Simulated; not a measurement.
## (10−10) slab of wurtzite ZnSe, 25.3 Å thick as cut, bare faces

The calculation used DFT, PBEsol, PAW, plane waves.

Command:

```sh
dft run in.yaml --threads 8 --pin off --max-ram 118750MiB --runs-dir r --events-out ev --progress --plain --backend cuda --devices 0,
```

The input less its lattice and atoms:

```yaml
kpoints:
  mp_grid: { grid: [4, 6, 1] }
hamiltonian:
  xc: pbesol
scf:
  occupations: { method: fermi_dirac, width: 0.01 }
relax:
  f_tol: 0.03
  max_steps: 80
  escape_saddle: false
  adjacent_minimum: "off"
output:
  forces: true
  eigenvalues: true
  populations: true
```

Start:

```xyz
32
Lattice="0.0000 0.0000 6.5320 3.9766 0.0000 0.0000 0.0000 38.2549 0.0000" Properties=species:S:1:pos:R:3 pbc="T T T"
Zn    0.0051    7.6395    6.5066
Zn    2.0106   11.0937    6.4921
Zn    0.0084   14.5230    0.0486
Zn    1.9834   17.9791    0.0057
Zn    3.9298   21.4102    0.0310
Zn    1.9982   24.8629    6.5068
Zn    0.0044   28.3249    0.0074
Zn    1.9751   31.7464    6.4917
Zn    1.9735    6.4934    3.2913
Zn    0.0368    9.9438    3.2331
Zn    2.0132   13.3669    3.2446
Zn    0.0030   16.8113    3.3073
Zn    2.0330   20.2817    3.2764
Zn    3.9762   23.7302    3.2758
Zn    1.9727   27.1657    3.2757
Zn    0.0306   30.6108    3.2758
Se    3.9666    7.6311    2.4708
Se    1.9628   11.0738    2.4736
Se    0.0259   14.5387    2.4648
Se    1.9704   17.9814    2.4622
Se    3.9731   21.4316    2.4457
Se    1.9671   24.8645    2.4194
Se    3.9665   28.3138    2.4425
Se    1.9687   31.7537    2.4588
Se    1.9694    6.5387    5.6773
Se    0.0042    9.9746    5.7058
Se    1.9551   13.3962    5.7146
Se    0.0283   16.8153    5.7214
Se    2.0211   20.3041    5.7151
Se    3.9544   23.7265    5.7274
Se    2.0069   27.1587    5.7185
Se    0.0030   30.6346    5.7543
```

Steps:

```csv
step,energy less the first (eV),largest force component (eV/Å)
start,0.000,1.360
1,-0.774,0.854
2,-1.154,0.466
3,-1.293,0.116
4,-1.313,0.036
5,-1.314,0.012
```

A structure on the way, about -1.15 eV from the start:

```
Zn Se
1.0
     0.00000    0.00000    6.53202
     3.97661    0.00000    0.00000
     0.00000   38.25485    0.00000
Zn Se
16 16
Direct
  0.97870 0.99927 0.19860
  0.99504 0.50241 0.28999
  0.00348 0.99997 0.37985
  0.00191 0.50058 0.47013
  0.00268 0.99540 0.56005
  0.99905 0.50025 0.65037
  0.00237 0.00106 0.74052
  0.03221 0.49831 0.82207
  0.53010 0.49701 0.17801
  0.49945 0.00367 0.25948
  0.50037 0.50365 0.34930
  0.50380 0.99977 0.43981
  0.50142 0.50608 0.52997
  0.50055 0.99821 0.62024
  0.49825 0.49726 0.71021
  0.47965 0.00254 0.80183
  0.36182 0.99743 0.19862
  0.37194 0.50153 0.28923
  0.37687 0.00302 0.37967
  0.37648 0.49980 0.46983
  0.37592 0.00385 0.56004
  0.37347 0.49794 0.65003
  0.37408 0.99784 0.74021
  0.38004 0.50113 0.83387
  0.87990 0.49862 0.16645
  0.87178 0.00161 0.26011
  0.87486 0.49955 0.35025
  0.87719 0.00111 0.43996
  0.87573 0.49854 0.53022
  0.87484 0.99907 0.62021
  0.87362 0.50090 0.71067
  0.86247 0.99902 0.80135
```

End:

```xyz
32
Lattice="0.0000 0.0000 6.5320 3.9766 0.0000 0.0000 0.0000 38.2549 0.0000" Properties=species:S:1:pos:R:3 pbc="T T T"
Zn    0.0010    7.5569    6.4260
Zn    1.9897   11.0715    6.4950
Zn    0.0015   14.5282    6.5086
Zn    1.9894   17.9755    6.5117
Zn    0.0004   21.4195    6.5124
Zn    1.9887   24.8580    6.5144
Zn    0.0009   28.2826    6.5136
Zn    1.9881   31.1767    0.3678
Zn    1.9884    7.0810    3.6310
Zn    0.0009    9.9750    3.2457
Zn    1.9898   13.3994    3.2466
Zn    0.0015   16.8375    3.2456
Zn    1.9894   20.2818    3.2458
Zn    0.0003   23.7292    3.2441
Zn    1.9885   27.1867    3.2310
Zn    0.0004   30.7007    3.1634
Se    0.0001    7.6546    2.4130
Se    1.9893   11.1068    2.4130
Se    0.0016   14.5426    2.4207
Se    1.9897   17.9853    2.4231
Se    0.0010   21.4309    2.4235
Se    1.9886   24.8801    2.4241
Se    0.0003   28.3434    2.4287
Se    1.9888   31.9460    2.5581
Se    1.9890    6.3114    5.8211
Se    0.0014    9.9147    5.6928
Se    1.9898   13.3778    5.6883
Se    0.0012   16.8267    5.6888
Se    1.9888   20.2720    5.6893
Se    0.0004   23.7147    5.6882
Se    1.9891   27.1507    5.6810
Se    0.0001   30.6033    5.6816
```

The calculation finished and met its thresholds.

Time: 26 s of wall time on one NVIDIA GB300 with 8 processor threads, on a host shared with other runs; peak host memory 2.7 GiB.

Question: How much energy did the relaxation gain, and which atom moved most?

Answer: 1.31 eV in 5 steps, from a start with small random displacements; atom 8 (Zn) moved 0.70 Å, the median atom 0.05 Å (drift of the whole cell removed).
